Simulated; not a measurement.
# Rb, simple cubic: geometry optimisation

All numbers below come from DFT, revPBE, plane waves (420 eV) with PAW, scalar-relativistic. The PAW files were generated under PBE, with cores re-solved for the functional.

k-point mesh 7×7×7, Fermi-Dirac smearing 0.1 eV, no spin polarisation. Cell and atoms relax.

Starting structure:

```cif
data_structure
_symmetry_space_group_name_H-M 'P 1'
_symmetry_Int_Tables_number 1
_cell_length_a 4.5480
_cell_length_b 4.5480
_cell_length_c 4.5480
_cell_angle_alpha 90.000
_cell_angle_beta 90.000
_cell_angle_gamma 90.000
_cell_volume 94.07
loop_
_atom_site_label
_atom_site_type_symbol
_atom_site_fract_x
_atom_site_fract_y
_atom_site_fract_z
_atom_site_occupancy
Rb1 Rb 0.00000 0.00000 0.00000 1
```

Question: What cell does the relaxation end in?

Answer: Pm-3m with a = 4.759 Å; 107.79 Å³ per atom against 94.07 at the start (14.6 %).

Question: How much energy does the relaxation gain?

Answer: 12.9 meV per atom.

Path of the relaxation (the plane waves are chosen anew near the end, which can shift the energy a little):

| step | E − E(final) (meV/atom) | V (Å³/atom) | P (GPa) | max force (eV/Å) |
| --- | --- | --- | --- | --- |
| 0 | 12.94 | 94.073 | 0.33 | 0.000 |
| 1 | 10.64 | 95.261 | 0.29 | 0.000 |
| 2 | 0.29 | 105.900 | 0.04 | 0.000 |
| 3 | 0.02 | 107.794 | 0.01 | 0.000 |
| 4 | 0.00 | 107.794 | 0.01 | 0.000 |

Timing: the revPBE relaxation behind this needed 2.7 s of wall time on 2 threads (processor not recorded). The program was a development build.
